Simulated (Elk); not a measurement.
# Eigenvalues along a path: Zr (bcc type)

```
cell (Å)
  -1.7652 1.7652 1.7652
  1.7652 -1.7652 1.7652
  1.7652 1.7652 -1.7652
atom  nuclear charge  fractional position
  1  40.00  0.0000 0.0000 0.0000
```

The cell is a prototype at a set volume, not relaxed; it needn't be the stable phase.

All numbers are PBEsol results (scalar-relativistic) from Elk 11.2.3 (with local patches), with a Γ-centred 15×15×15 k mesh, Fermi–Dirac smearing of 0.082 eV, R·Kmax = 7.5, lmax = 8, sphere radii Zr 2.60 bohr, no spin polarisation. Methods: all-electron APW+lo with Dirac cores.

Elk's basis wasn't converged run by run.

Path points, in fractions of the reciprocal vectors: Γ (0.000, 0.000, 0.000), H (0.500, -0.500, 0.500), N (0.000, 0.000, 0.500), P (0.250, 0.250, 0.250). The distance column jumps between branches of the path. Levels in eV from the Fermi level; bands 5 to 10, counted from the lowest band of the run. The gap is zero.

```
# k(1/Å) point b5 b6 b7 b8 b9 b10
0.000 Γ -5.46 1.16 1.16 1.16 3.83 3.83
0.178 - -5.28 1.13 1.13 1.25 3.51 3.93
0.356 - -4.75 1.07 1.07 1.50 2.71 4.21
0.534 - -3.97 1.07 1.07 1.68 1.91 4.59
0.712 - -3.06 0.62 1.22 1.22 2.47 4.89
0.890 - -2.23 -0.36 1.56 1.56 3.16 4.93
1.068 - -1.77 -1.20 2.13 2.13 3.92 4.98
1.246 - -1.88 -1.84 2.95 2.95 4.71 5.49
1.424 - -2.37 -2.24 4.00 4.00 5.42 6.46
1.602 - -2.67 -2.62 5.23 5.23 5.92 7.47
1.780 H -2.77 -2.77 6.10 6.10 6.10 7.94
1.960 - -2.65 -2.62 5.06 5.12 6.14 7.92
2.139 - -2.36 -2.21 3.51 3.63 6.24 7.83
2.319 - -2.03 -1.55 2.07 2.45 6.40 7.54
2.499 - -2.02 -0.68 0.88 2.06 6.57 6.95
2.679 - -2.39 -0.02 0.33 2.55 6.08 6.72
2.858 - -2.79 -0.58 1.33 3.39 5.10 6.83
3.038 N -2.94 -0.76 1.86 3.83 4.57 6.88
3.218 - -2.92 -0.69 1.47 3.85 4.47 6.34
3.398 - -2.96 -0.47 0.76 3.72 4.26 5.17
3.578 - -3.32 -0.14 0.41 3.46 3.87 4.03
3.757 - -4.02 0.28 0.58 2.74 3.26 3.89
3.937 - -4.75 0.70 0.92 1.88 3.32 3.83
4.117 - -5.27 1.04 1.12 1.34 3.63 3.83
4.297 Γ -5.46 1.16 1.16 1.16 3.83 3.83
4.478 - -5.27 1.06 1.06 1.38 3.73 3.73
4.659 - -4.74 0.73 0.73 2.03 3.60 3.60
4.841 - -3.95 0.25 0.25 3.12 3.63 3.63
5.022 - -3.02 -0.23 -0.23 3.82 3.82 4.56
5.203 - -2.03 -0.59 -0.59 4.09 4.09 6.25
5.385 - -1.13 -0.76 -0.76 4.36 4.36 7.97
5.566 - -0.76 -0.76 -0.49 4.58 4.58 9.03
5.747 - -0.62 -0.62 -0.38 4.68 4.68 8.15
5.838 P -0.52 -0.52 -0.52 4.69 4.69 8.05
5.929 - -0.75 -0.43 -0.43 4.68 4.68 8.13
6.110 - -1.23 -0.28 -0.28 4.56 4.56 8.51
6.291 - -1.43 -0.31 -0.31 4.34 4.34 8.91
6.473 - -1.15 -0.59 -0.59 4.19 4.19 9.24
6.654 - -1.11 -1.11 -0.33 4.26 4.26 9.50
6.835 - -1.72 -1.72 1.02 4.59 4.59 9.65
7.017 - -2.27 -2.27 2.78 5.12 5.12 9.24
7.198 - -2.64 -2.64 4.75 5.74 5.74 8.39
7.379 H -2.77 -2.77 6.10 6.10 6.10 7.94
8.921 P -0.52 -0.52 -0.52 4.69 4.69 8.05
9.010 - -0.67 -0.60 -0.34 4.67 4.69 8.13
9.188 - -1.14 -0.84 0.16 4.49 4.67 8.72
9.366 - -1.89 -0.87 0.76 4.22 4.64 8.55
9.544 - -2.53 -0.83 1.37 3.98 4.59 7.57
9.722 - -2.89 -0.77 1.80 3.85 4.57 6.96
9.811 N -2.94 -0.76 1.86 3.83 4.57 6.88
```

Cost: the Elk run behind this took 19 s on one thread of Arm Neoverse N1. Command: `OMP_NUM_THREADS=1 elk`. The host was shared with other jobs.
